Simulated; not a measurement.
# LaCoO3: the cost of one run

Program: an electronic-structure code. Level of theory: DFT PBE+U (U_eff = 1 eV on Co d), plane waves, PAW, no spin–orbit coupling unless a run says so. These are calculated values, not measurements.

### 1 The system as given

Symmetry: Pm-3m, No. 221, cubic system. The conventional cell has a = 3.820 Å, b = 3.820 Å, c = 3.820 Å, α = 90.00°, β = 90.00°, γ = 90.00°. La (site symmetry m-3m) is surrounded by 12 O at 2.70 Å. Around Co (site symmetry m-3m) lie 6 O at 1.91 Å. O (site symmetry 4/mmm) has 2 Co at 1.91 Å and 4 La at 2.70 Å as nearest neighbours.

Structure file:

```cif
data_structure
_symmetry_space_group_name_H-M 'Pm-3m'
_symmetry_Int_Tables_number 221
_cell_length_a 3.8200
_cell_length_b 3.8200
_cell_length_c 3.8200
_cell_angle_alpha 90.000
_cell_angle_beta 90.000
_cell_angle_gamma 90.000
_cell_volume 55.74
loop_
_atom_site_label
_atom_site_type_symbol
_atom_site_symmetry_multiplicity
_atom_site_Wyckoff_symbol
_atom_site_fract_x
_atom_site_fract_y
_atom_site_fract_z
_atom_site_occupancy
La1 La 1 a 0.00000 0.00000 0.00000 1
Co1 Co 1 b 0.50000 0.50000 0.50000 1
O1 O 3 c 0.00000 0.50000 0.50000 1
```

An earlier series on this cell reached its lowest free state from «ferromagnetic start, free, default search», perhaps among other starts.

### 2 Spin-orbit coupling, direction held

The input, input.yaml:

```yaml
crystal:
  lattice:
    - [3.82000073, 0.0, 0.0]
    - [0.0, 3.82000073, 0.0]
    - [0.0, 0.0, 3.82000073]
  atoms:
    - { symbol: La, position: [0.0, 0.0, 0.0] }
    - { symbol: Co, position: [0.5, 0.5, 0.5], spin: 4.0, spin_axis: [0.57735, 0.57735, 0.57735] }
    - { symbol: O, position: [0.0, 0.5, 0.5] }
    - { symbol: O, position: [0.5, 0.5, 0.0] }
    - { symbol: O, position: [0.5, 0.0, 0.5] }
basis:
  ecutwfc: 420
  ecutrho_ratio: 4
kpoints:
  mp_grid: { grid: [5, 5, 5] }
hamiltonian:
  xc: pbe
  hubbard:
    sites:
      - { site: 1, l: d, u_eff: 1.0, starting_ns: [{ occupation_matrix: s1 }] }
    occupation_matrices:
      s1:
        spinor_matrix:
          - [[0.76924, 0.0], [0.0, 0.0], [0.0, 0.0], [0.0, 0.0], [0.0, 0.0], [0.27424, -0.27424], [0.0, 0.0], [0.0, 0.0], [0.0, 0.0], [0.0, 0.0]]
          - [[0.0, 0.0], [0.76924, 0.0], [0.0, 0.0], [0.0, 0.0], [0.0, 0.0], [0.0, 0.0], [0.27424, -0.27424], [0.0, 0.0], [0.0, 0.0], [0.0, 0.0]]
          - [[0.0, 0.0], [0.0, 0.0], [0.76924, 0.0], [0.0, 0.0], [0.0, 0.0], [0.0, 0.0], [0.0, 0.0], [0.27424, -0.27424], [0.0, 0.0], [0.0, 0.0]]
          - [[0.0, 0.0], [0.0, 0.0], [0.0, 0.0], [0.76924, 0.0], [0.0, 0.0], [0.0, 0.0], [0.0, 0.0], [0.0, 0.0], [0.27424, -0.27424], [0.0, 0.0]]
          - [[0.0, 0.0], [0.0, 0.0], [0.0, 0.0], [0.0, 0.0], [0.97, 0.0], [0.0, 0.0], [0.0, 0.0], [0.0, 0.0], [0.0, 0.0], [0.0, 0.0]]
          - [[0.27424, 0.27424], [0.0, 0.0], [0.0, 0.0], [0.0, 0.0], [0.0, 0.0], [0.22076, 0.0], [0.0, 0.0], [0.0, 0.0], [0.0, 0.0], [0.0, 0.0]]
          - [[0.0, 0.0], [0.27424, 0.27424], [0.0, 0.0], [0.0, 0.0], [0.0, 0.0], [0.0, 0.0], [0.22076, 0.0], [0.0, 0.0], [0.0, 0.0], [0.0, 0.0]]
          - [[0.0, 0.0], [0.0, 0.0], [0.27424, 0.27424], [0.0, 0.0], [0.0, 0.0], [0.0, 0.0], [0.0, 0.0], [0.22076, 0.0], [0.0, 0.0], [0.0, 0.0]]
          - [[0.0, 0.0], [0.0, 0.0], [0.0, 0.0], [0.27424, 0.27424], [0.0, 0.0], [0.0, 0.0], [0.0, 0.0], [0.0, 0.0], [0.22076, 0.0], [0.0, 0.0]]
          - [[0.0, 0.0], [0.0, 0.0], [0.0, 0.0], [0.0, 0.0], [0.0, 0.0], [0.0, 0.0], [0.0, 0.0], [0.0, 0.0], [0.0, 0.0], [0.97, 0.0]]
    ns_hold: { iters: 8 }
scf:
  occupations: { method: gaussian, width: 0.05 }
  lower_state_search: "off"
  max_iter: 150
output:
  forces: true
  stress: true
  eigenvalues: true
  populations: true
  hubbard: { sites: [{ site: 1, l: d }] }
magnetization:
  noncollinear: true
  spin_orbit: true
  spin_locking: { lock_directions: true }
```

The typed matrices put 0.97 on the chosen orbitals and 0.02 on the others, and are held for 8 cycles. The lock stays on to the end, so the result is a constrained state. This run includes spin–orbit coupling.

Command:

```console
> dft run input.yaml --threads 4 --pin off --max-ram 6144MiB --backend cpu --events-out ev --progress --plain --runs-dir out
```

**Question.** How long does this run take on 4 threads of Arm Neoverse N1, shared host, and how much memory does it need?

About 1.8 min, with a peak of 1 GiB.
